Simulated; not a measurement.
NaFeO2-type LiCmO2

Level of theory: DFT, PBE+U (U_eff = 4 eV on Cm 5f), scalar-relativistic, collinear spin; plane waves to 420 eV with PAW datasets, Γ-centred 8×8×8 mesh, 0.05 eV Gaussian smearing; PAW files: the program's generated set soft_2.

```
Li Cm O
1.0
     1.75633    1.01401    5.15371
    -1.75633    1.01401    5.15371
     0.00000   -2.02803    5.15371
Li Cm O
1 1 2
Cartesian
  0.0000 0.0000 7.7306
  0.0000 0.0000 0.0000
  0.0000 0.0000 3.9033
  0.0000 0.0000 11.5579
```

The start was a prototype's sites filled with these elements, not a measured cell.

The geometry is fixed. Moments are started on Cm in several ways. q is the propagation vector of an order in a doubled cell, in units of this cell's reciprocal vectors; doubled cells take an equivalent mesh or are counted from a ferromagnetic run in the same cell, unless said otherwise. Energies count from the first row, the state in which the cell was relaxed.

The starts:
- ferromagnetic
- no spin polarisation
- antiparallel, q = (0, 0, 1/2)
- antiparallel, q = (0, 1/2, 1/2)
- antiparallel, q = (1/2, 1/2, 1/2)

Question: Which start ends lowest?

Answer: Lowest, alike within 0.5 meV/atom: antiparallel, q = (0, 0, 1/2); antiparallel, q = (0, 1/2, 1/2).

| start | largest typed moment (μB) | ΔE (meV/atom) | gap on the mesh (eV) | P (GPa) | final spin moments (μB) |
| --- | --- | --- | --- | --- | --- |
| ferromagnetic | 7.07* | 0.0 | 2.55 | 0.0 | Cm 6.42 |
| no spin polarisation | 0.00 | 1757.1 | metal | -6.0 | none |
| antiparallel, q = (0, 0, 1/2) | 7.00* | -3.7 | 3.19 | -0.2 | Cm 6.41, -6.41 |
| antiparallel, q = (0, 1/2, 1/2) | 7.00* | -3.7 | 3.10 | -0.2 | Cm 6.41, -6.41 |
| antiparallel, q = (1/2, 1/2, 1/2) | 7.00* | 0.1 | 2.88 | 0.0 | Cm 6.42, -6.42 |

A star marks runs that didn't start from the typed moments alone: they went on from the state of an earlier run.

The next distinct energy lies only 3.7 meV/atom above the lowest at one geometry; relaxing each state, or a finer mesh, could change the order.

The atoms aren't at rest in: no spin polarisation (forces up to 0.39 eV/Å), so relaxing would lower that row.

The row without spin polarisation prices the pairing of the open shell's electrons, in one of several fillings that the shell can take under U, not a magnetic ordering energy.

Only orders that fit these small cells were tried, so the real crystal's order may be another.

Hund's first rule gives Cm³⁺ with 7 f electrons 7 unpaired spins, a spin moment of 7 μB; the run has 6.41 μB on Cm (atomic spheres) and 7.13 f electrons on orthogonalised orbitals. The moment is close to the ion's, so in this run the shell is localised and nearly fully polarised.

Spin–orbit coupling, which matters for such heavy elements, is left out. Site moments are of spin, integrated over atomic spheres.

The open shells may stand above their lowest state.

Time and hardware: 7 of the runs behind this (inputs of 4 to 8 atoms) needed 11 s to 5.4 min of wall time each (median 49 s), on 2 threads of Arm Neoverse N1. Among them: PBE+U single point (5 runs, 4 to 8 atoms), 11 to 50 s each; PBE+U fixed-volume relaxation (4 atoms), 51 s. Launch command: `dft run input.yaml --threads 2 --pin off --max-ram 3072MiB --backend cpu --events-out ev --progress --plain --runs-dir out`. This isn't a like-for-like benchmark. The hosts were shared, so the times are rough. The program was a development build.
